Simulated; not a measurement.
# Au/AlN/Ti: conductance against the thickness of the layer, part 3 of 6

How fast does the current through Au/AlN/Ti fall with each added layer? The lower electrode is Au fcc(111), the upper one Ti hcp(0001); the barrier is AlN rock salt(111) (N and N faces). In the first transport cell, after relaxation, the nearest pair of electrode and barrier is Au–N at 2.46 Å, at a slant, at the lower face and Ti–N at 2.11 Å, at a slant, at the upper one. All share a net of side 2.878 Å, which strains the lower electrode by -2.2 %, the upper one by -1.8 % and the barrier by +0.0 %, against typed lattice constants near PBE's. The first steps treat the bulk electrodes alone.

PBE DFT, plane waves, PAW files (the session's first sound run).

So far. Step 4 (Relaxation): The largest force component on a free atom ends at 0.028 eV/Å. At one or more of this run's solves the program warned of density in the dipole ramp over its bound, where dipole, forces and levels can be off.

**5. Transmission over a wide range of energy**

This step: PBE DFT, plane waves, PAW files; ballistic transmission by layer matching between semi-infinite leads.

System of this step: Au/AlN/Ti. The cell holds 28 atoms: 8 Au, 5 N, 4 Al and 11 Ti. Its edges and angles: a = 2.878 Å, b = 2.878 Å, c = 67.372 Å, α = 90.0°, β = 90.0°, γ = 120.0°. Regions: left electrode, 8 atoms (8 Au); barrier, 9 atoms (5 N and 4 Al); right electrode, 11 atoms (11 Ti). Vacuum lies along c.

The relaxed core is set between ideal electrode layers (this cell holds 9 atomic planes between the electrodes; where that differs from the relaxed slab, whole periods were copied in or cut out without a new relaxation), which the solver continues as semi-infinite leads. A wide energy window on a coarse mesh (18×18) shows where the Fermi level lies against the barrier's bands; the projected density of states shows how far the metals' states reach in.

input.yaml

```yaml
crystal:
  lattice:
    - [2.878, 0.0, 0.0]
    - [-1.439, 2.4924211121, 0.0]
    - [0.0, 0.0, 67.3715684693]
  atoms:
    - { symbol: Au, position: [0.66666667, 0.33333333, 0.1039013958] }
    - { symbol: Au, position: [0.0, 0.0, 0.1406103503] }
    - { symbol: Au, position: [0.33333333, 0.66666667, 0.1773193049] }
    - { symbol: Au, position: [0.66666667, 0.33333333, 0.2140282594] }
    - { symbol: Au, position: [0.0, 0.0, 0.2507372139] }
    - { symbol: Au, position: [0.33333333, 0.66666667, 0.2874461685] }
    - { symbol: Au, position: [0.66666667, 0.33333333, 0.324155123] }
    - { symbol: Au, position: [0.0, 0.0, 0.3599343117] }
    - { symbol: "N", position: [0.33333333, 0.66666667, 0.3869103327] }
    - { symbol: Al, position: [0.66666667, 0.33333333, 0.401584616] }
    - { symbol: "N", position: [0.0, 0.0, 0.420583879] }
    - { symbol: Al, position: [0.33333333, 0.66666667, 0.4369809932] }
    - { symbol: "N", position: [0.66666667, 0.33333333, 0.4553530238] }
    - { symbol: Al, position: [0.0, 0.0, 0.4719678284] }
    - { symbol: "N", position: [0.33333333, 0.66666667, 0.4902278674] }
    - { symbol: Al, position: [0.66666667, 0.33333333, 0.5070160607] }
    - { symbol: "N", position: [0.0, 0.0, 0.5247537068] }
    - { symbol: Ti, position: [0.33333333, 0.66666667, 0.5439652657] }
    - { symbol: Ti, position: [0.0, 0.0, 0.5796982578] }
    - { symbol: Ti, position: [0.33333333, 0.66666667, 0.6148538518] }
    - { symbol: Ti, position: [0.0, 0.0, 0.6500094459] }
    - { symbol: Ti, position: [0.33333333, 0.66666667, 0.6851650399] }
    - { symbol: Ti, position: [0.0, 0.0, 0.720320634] }
    - { symbol: Ti, position: [0.33333333, 0.66666667, 0.755476228] }
    - { symbol: Ti, position: [0.0, 0.0, 0.7906318221] }
    - { symbol: Ti, position: [0.33333333, 0.66666667, 0.8257874161] }
    - { symbol: Ti, position: [0.0, 0.0, 0.8609430102] }
    - { symbol: Ti, position: [0.33333333, 0.66666667, 0.8960986042] }
kpoints:
  mp_grid: { grid: [12, 12, 1] }
scf:
  occupations: { method: fermi_dirac, width: 0.1 }
  max_iter: 150
hamiltonian:
  xc: pbe
output:
  transmission:
    kmesh: [18, 18]
    e_range: [-2.5, 2.5]
    de: 0.1
    leads: [[3, 4], [22, 24]]
  dos: { projected: true, e_range: [-6, 5], de: 0.05 }
  write_potential: true
  write_density: true
  volumetric_format: npy
  elf: true
```

Launch:

```
$ dft run input.yaml --threads 4 --pin off --max-ram 10240MiB --backend cpu --events-out ev --progress --plain --runs-dir out
```

Numbers of over 12 decimals in the logs are rounded to 6 here.

What it wrote:

```text
[...]
Crystal: 28 atoms, lattice volume = 483.269 Å³
Basis set: ecut = 420 eV, 9453 PW (Γ)
Bands: 193, of which v1, the nominal top of the filled ones, is band 161 counted from 1 (160 counted from 0)
Symmetry: 6 space group operations
[...]
k-points: 19 of 144 (time reversal used)
[...]
SCF iter   1: F=—  HF=-136768.716006 eV  |F-HF|=—  |Δ(HF+E_count)|=         —  Δρ=1.30e-2  dr2=8.73e1  ethr=1.77e-3  ⟨swp⟩=8.2  Hψ=14412  notcnv=0
[...]
SCF iter  12: F=-136768.433530 eV  HF=-136768.433530 eV  |F-HF|=2.43e-8  |Δ(HF+E_count)|=   6.69e-9  Δρ=1.49e-6  dr2=3.01e-8  ethr=3.12e-11  ⟨swp⟩=8.2  Hψ=9954  notcnv=0
SCF 1 converged in 12 iterations: F = -136768.433530 eV  dr2 = 3.01e-8
[...]
transmission: 200 of 1998 steps passed
transmission: 400 of 1998 steps passed
[...]
transmission: 1998 of 1998 steps passed
WARN: The output density's exchange-correlation potential varies sharply where the density is thin. Do not read a vacuum level from v_tot or v_xc, or from such a field of the output density. On a cell that repeats whose density bears no net charge and no dipole along the vacuum's axis use v_es (v_loc + v_h of the components); under efield.dipole_correction with no amplitude use v_es + v_field, which holds any externa [...]
SCF converged after 12 iterations
Free energy (F): -136768.433530 eV
[...]
Internal energy: -136767.789704 eV  (E = F + TS)
E sigma→0 (E₀):  -136768.111617 eV
Entropy (-TS):   -0.643826 eV (-22.994 meV/atom)
Fermi energy:    11.960582 eV
[...]
--- Band table (eV; the first three rows and the last of 19) ---
  k-point 0: bands = [... 157 lower, 12.1521, 12.1751, 12.1751, 12.2498, 12.3529, 12.4142, 12.5199, 12.6260, ... 28 higher]
  k-point 1: bands = [... 157 lower, 11.9967, 12.0808, 12.1349, 12.1375, 12.1582, 12.3539, 12.4301, 12.4341, ... 28 higher]
  k-point 2: bands = [... 157 lower, 11.8567, 12.0186, 12.0209, 12.0676, 12.0899, 12.1123, 12.1686, 12.2539, ... 28 higher]
  k-point 18: bands = [... 157 lower, 11.8430, 11.8649, 11.8733, 11.9626, 11.9629, 12.0699, 12.0765, 12.0838, ... 28 higher]
--- Transmission ---
  basis      : 61 plane waves across, 54 finite elements along
  points     : 37, standing for a mesh of 18 x 18
  energies   : 51 from -2.500000 to 2.500000 eV about the Fermi level, 0.100000 eV apart; the leads are filled to 0.000000 eV, and channels, transmission and decay are at 0.000000 eV
  crystal 0  : Au1, at the sites [3, 4], period 2.4731 Å, over 17.31 Å; its Hamiltonian steps by up to 9.1 meV
    offset         : up to 0.0000 Å between an atom of the period and one for which it stands
    channels       : 8.055556e-1 a spin
    conductance    : none, the energies end too early or step too widely for 300 K: set another output.transmission.e_range or a lower de, or, where they end at an eighth of basis.ecutwfc, a higher one
    slowest decay  : 0.1017 /Å at (0.0556, 0.0000)
  crystal 1  : Ti2, at the sites [22, 24], period 4.7370 Å, over 23.68 Å; its Hamiltonian steps by up to 6.9 meV
[...]
channels       : 6.481481e-1 a spin
[...]
slowest decay  : 0.0512 /Å at (0.2222, 0.2222)
  junction   : crystal 0 to crystal 1, 14.96 to 45.67 Å
    transmission   : 5.356913e-3 a spin
[...]
```

It took 3 min on 4 threads of Arm Neoverse V1, shared host; peak memory 3.2 GiB.

This step gave:

- free energy: -136768.4335 eV
- Fermi energy: 11.96 eV
- level to which the leads are filled: 0 eV from the Fermi level
- transmission at the Fermi level (a spin, zone mean): 0.005357
- channels of the lower lead: 0.8056
- channels of the upper lead: 0.6481
- potential step in the lower lead: 9.1 meV
- potential step in the upper lead: 6.9 meV

One spin. The transmission, zone mean by energy, zero at the Fermi level:

energy (eV), log10 transmission, zone mean and a bar from the least value:
```
    -2.50       -0.9 ##############################
    -2.40       -1.0 #############################
    -2.20       -1.1 ############################
    -2.10       -1.1 ############################
    -2.00       -1.0 #############################
    -1.80       -1.6 ########################
    -1.70       -1.8 ######################
    -1.60       -1.5 #########################
    -1.40       -2.8 ##############
    -1.30       -2.7 ###############
    -1.10       -3.0 #############
    -1.00       -3.0 #############
    -0.90       -2.8 ###############
    -0.70       -2.7 ###############
    -0.60       -2.6 ################
    -0.50       -2.5 ################
    -0.30       -2.4 ##################
    -0.20       -2.2 ###################
    -0.10       -2.0 ####################
     0.00       -2.3 ###################
     0.10       -2.3 ###################
     0.20       -2.5 #################
     0.30       -2.6 ################
     0.50       -3.1 ############
     0.60       -3.3 ##########
     0.70       -3.5 #########
     0.90       -3.8 ######
     1.00       -4.0 ####
     1.10       -4.2 ###
     1.30       -4.6 
     1.40       -4.6 
     1.60       -4.4 #
     1.70       -4.4 #
     1.80       -4.4 ##
     2.00       -4.2 ###
     2.10       -4.3 ##
     2.20       -4.0 ####
     2.40       -3.9 ######
     2.50       -3.9 #####
```

One spin. Open channels, zone mean against energy, zero at the Fermi level:

```
energy (eV)  lower lead  upper lead
      -2.50        1.69       0.796
      -2.40        1.74       0.815
      -2.20        1.76       0.806
      -2.10        1.66       0.815
      -2.00        1.27       0.741
      -1.80       0.910        0.75
      -1.70       0.688       0.676
      -1.60       0.522       0.627
      -1.40       0.540       0.571
      -1.30       0.577       0.590
      -1.10       0.611       0.892
      -1.00       0.611        1.05
      -0.90       0.667        1.21
      -0.70       0.667        1.38
      -0.60       0.676        1.25
      -0.50       0.657        1.08
      -0.30       0.694       0.574
      -0.20       0.731       0.556
      -0.10       0.769       0.630
       0.00       0.806       0.648
       0.10       0.787       0.778
       0.20       0.787        1.07
       0.30       0.787        1.27
       0.50       0.769        1.32
       0.60       0.787        1.31
       0.70       0.787        1.18
       0.90       0.843       0.988
       1.00       0.880       0.840
       1.10       0.852        1.04
       1.30       0.833        1.20
       1.40       0.815        1.23
       1.60       0.815        1.03
       1.70       0.815        1.11
       1.80       0.852        1.11
       2.00       0.870        1.17
       2.10       0.833        1.11
       2.20       0.889        1.19
       2.40       0.836        1.04
       2.50       0.836        1.08
```

Transmission over k1 and k2. At 0.0000 eV from the Fermi level.

Ten even steps from '_' (0.000) to '@' (0.103):
```
____________________________________
____________________________________
____________________________________
____________________________________
____________::..::__________________
__________::::____::::______________
__________..__@@%%@@__..____________
__________::__%%____%%__::__________
____________::@@______@@::__________
____________::__%%____%%__::________
______________..__@@%%@@__..________
________________::::____::::________
____________________::..::__________
____________________________________
____________________________________
____________________________________
____________________________________
____________________________________
```
Columns: k1 (b1) from -0.5 to 0.444; rows upwards: k2 (b2) from -0.5 to 0.444.

Open channels of the lower lead over k1 and k2. At 0.0000 eV from the Fermi level.

Ten even steps from '_' (0.00) to '@' (1.00):
```
@@@@@@@@@@@@@@@@@@@@@@______________
@@@@@@@@@@@@@@@@@@@@@@@@____________
@@@@@@@@@@@@@@@@@@@@@@@@@@__________
@@@@@@@@@@@@@@@@@@@@@@@@@@@@________
@@@@@@@@@@@@@@@@@@@@@@@@@@@@@@______
@@@@@@@@@@@@@@@@@@@@@@@@@@@@@@@@____
@@@@@@@@@@@@@@@@@@@@@@@@@@@@@@@@@@__
@@@@@@@@@@@@@@@@____@@@@@@@@@@@@@@@@
@@@@@@@@@@@@@@@@______@@@@@@@@@@@@@@
@@@@@@@@@@@@@@@@@@____@@@@@@@@@@@@@@
@@__@@@@@@@@@@@@@@@@@@@@@@@@@@@@@@@@
@@____@@@@@@@@@@@@@@@@@@@@@@@@@@@@@@
@@______@@@@@@@@@@@@@@@@@@@@@@@@@@@@
@@________@@@@@@@@@@@@@@@@@@@@@@@@@@
@@__________@@@@@@@@@@@@@@@@@@@@@@@@
@@____________@@@@@@@@@@@@@@@@@@@@@@
@@______________@@@@@@@@@@@@@@@@@@@@
@@@@@@@@@@@@@@@@@@@@@@@@@@@@@@@@@@@@
```
Columns: k1 (b1) from -0.5 to 0.444; rows upwards: k2 (b2) from -0.5 to 0.444.

Open channels of the upper lead over k1 and k2. At 0.0000 eV from the Fermi level.

Ten even steps from '_' (0.00) to '@' (2.00):
```
________________________@@@@@@@@@@__
________________________@@@@@@@@@@@@
__________________________@@@@@@@@@@
@@________________________@@@@@@@@@@
@@__________@@@@@@__________@@@@@@@@
__________@@++++++++@@__________@@@@
__________@@++++@@++++@@____________
__________@@++@@@@@@@@++@@__________
____________++++@@@@@@++++__________
____________@@++@@@@@@@@++@@________
______________@@++++@@++++@@________
__@@@@__________@@++++++++@@________
@@@@@@@@@@__________@@@@@@__________
@@@@@@@@@@@@________________________
__@@@@@@@@@@________________________
__@@@@@@@@@@@@______________________
____@@@@@@@@@@______________________
________@@@@______________@@@@______
```
Columns: k1 (b1) from -0.5 to 0.444; rows upwards: k2 (b2) from -0.5 to 0.444.

Projected DOS an atom over height of the atomic layer and energy from the Fermi level. Layers: Au Au Au Au Au Au Au Au N Al N Al N Al N Al N Ti Ti Ti Ti Ti Ti Ti Ti Ti Ti Ti; projections on atoms miss part of the total, and the computed bands can run out at the top of the range; a column is the mean of 2 neighbouring layers, the last of those left over.

Ten even steps from '0' (0.00 states/eV) to '9' (3.02 states/eV), each cell a mean:
```
00000000133335
00000000243344
00000000166665
00000000266666
10000000256656
00001000244346
01012000233324
00012000145555
10111100144445
11120110143333
44351221034443
98860121033333
76650111122222
86661112212221
67761111200000
65551111200000
88770011200000
78881010100000
77771000100000
56661011100000
44440000000000
65551000000000
```
Columns: height of the atomic layer (Å) from 8.24 to 59.2 (not evenly spaced); rows upwards: energy from the Fermi level (eV) from -6 to 2.1.

ELF in the ca plane at fractional y = 0.000, with atoms of Au and N and Al and Ti within 0.2 Å of it. It is the smooth field of the valence electrons, not physical close to the nuclei.

Ten even steps from '0' (0.02) to '9' (0.84), each cell a mean:
```
76422222111122222367764100015974895111200002
65322222211222222346653123323899983234541035
33222344322234322233321368842467742478863257
22122454322345432122211589961122211699873258
22212444322244432222221479952344432588873258
54222333221233322235542246533689973256662146
76322222211122222356764111114898984112320013
86422222111112222468875200015961695101100001
```
Columns run along c (16.0 Å, from fractional 0.25 to 0.49 of the cell), rows up along a (2.9 Å). Atoms in or near the plane, at fractional coordinates: Au at (0.36, 0.00), N at (0.42, 0.00), Al at (0.47, 0.00).

Valence density in the ca plane at fractional y = 0.000, with atoms of Au and N and Al and Ti within 0.2 Å of it. It is the smooth field of the valence electrons, not physical close to the nuclei.

Ten steps, logarithmic in the rise over the least value, from '0' (0 e/Å³) to '9' (13 e/Å³), each cell a mean:
```
97521111100111111479985210012467642111100001
76311222211122221257763211112345432112211112
43212344311234421134432223221223221223321122
21112455321345531112211233321111111233321123
32112454321245431122321233321122211233321123
64211333211233321245653222211234321122221122
87421122100112211368874211112456532111110011
98521111100011112479986210012467642101100001
```
Columns run along c (16.0 Å, from fractional 0.25 to 0.49 of the cell), rows up along a (2.9 Å). Atoms in or near the plane, at fractional coordinates: Au at (0.36, 0.00), N at (0.42, 0.00), Al at (0.47, 0.00).

Electrostatic potential energy in the ca plane at fractional y = 0.000, with atoms of Au and N and Al and Ti within 0.2 Å of it. With pseudopotentials it is smooth inside the atoms' cores, unlike the true potential.

Ten even steps from '0' (-36 eV) to '9' (15 eV), each cell a mean:
```
99999999999997200038999998201799997677679999
99889999988998621269999999757889998766689998
98668999766899876799998778999877899887899887
97447998645799999999998767998767899999999876
97557998755899988899998778998777899988999876
98778999878999743589999888888888999766789988
99999999999998400058999998514899998666679999
99999999999997200038999998100699997688668999
```
Columns run along c (16.0 Å, from fractional 0.28 to 0.51 of the cell; values clipped at the 3rd and 97th percentile), rows up along a (2.9 Å). Atoms in or near the plane, at fractional coordinates: Au at (0.36, 0.00), N at (0.42, 0.00), Al at (0.47, 0.00).

At the Fermi level the transmission is 0.0054, as a zone mean for one spin on this coarse mesh. At the Fermi level the layers of this cell's barrier hold from 0.0053 to 1.3 states an eV and atom. In the worse lead the potential repeats within 9.1 meV, which the program lets pass.

(Continued in part 4 of 6.)

[Logs are printed without paths, hosts, clocks, repeated set-up lines and the standing remarks that a program may print on its own settings, such as how far it seeks lower states.]

[Hosts, paths, dates, database ids (printed as entryN), source tags and the programs' standing remarks are cut or masked in the printed files.]
